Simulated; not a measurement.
An ordered 4-atom cell of AlGaN₂ on the zincblende lattice (P-4m2), relaxed with r2SCAN, was run under altered settings. All numbers are computed, without spin polarisation but where a row says otherwise.

```yaml
crystal:
  lattice:
    - [3.13847, 0.00000, 0.00000]
    - [0.00000, 3.13847, 0.00000]
    - [0.00000, 0.00000, 4.42272]
  atoms:
    - { symbol: Al, position: [0.00000, 0.00000, 0.00000] }
    - { symbol: N, position: [0.00000, 0.50000, 0.23909] }
    - { symbol: Ga, position: [0.50000, 0.50000, 0.50000] }
    - { symbol: N, position: [0.50000, 0.00000, 0.76091] }
```

The base run's other keys:
```yaml
kpoints:
  mp_grid: { grid: [4, 4, 4] }
hamiltonian:
  xc: hse06
scf:
  occupations: { method: fixed }
  n_extra_bands: 5
```

It takes 14 iterations with 855 plane waves at 420 eV and 18 k points, and leaves a mean stress of -0.32 GPa. The gap over this mesh is 4.176 eV.

Outcomes, with energy and stress as changes against the base:
```
                  setting    outcome  ΔF (meV/atom)  Δ mean stress (GPa)  gap on the mesh (eV)  iterations
scf.exx.max_outer_iter: 1    refused              –                    –                     –           –
scf.exx.q_mesh: [3, 3, 3]    refused              –                    –                     –           –
    scf.n_extra_bands: 24  converged            0.0                  0.0                 4.176          13
```
A dash marks a value that wasn't obtained or can't be compared. Stress is positive in compression.

- scf.exx.max_outer_iter: 1. It is rejected at once. Error: invalid value for `scf.exx.max_outer_iter`: an exchange loop that starts behind the semilocal warm-up accepts no state before cycle 2, and this deck runs one: type 2 or more, or drop the key
- scf.exx.q_mesh: [3, 3, 3]. It is rejected at once. Error: invalid value for `scf.exx.q_mesh`: must divide elementwise kpoints.mp_grid.grid

Within 1 meV an atom, 0.1 GPa and 0.005 eV of the base stay: scf.n_extra_bands: 24.

The stress of a hybrid is loosely converged in these runs.

The meshes of the hybrids are coarse, so their gaps aren't converged to the digits shown.
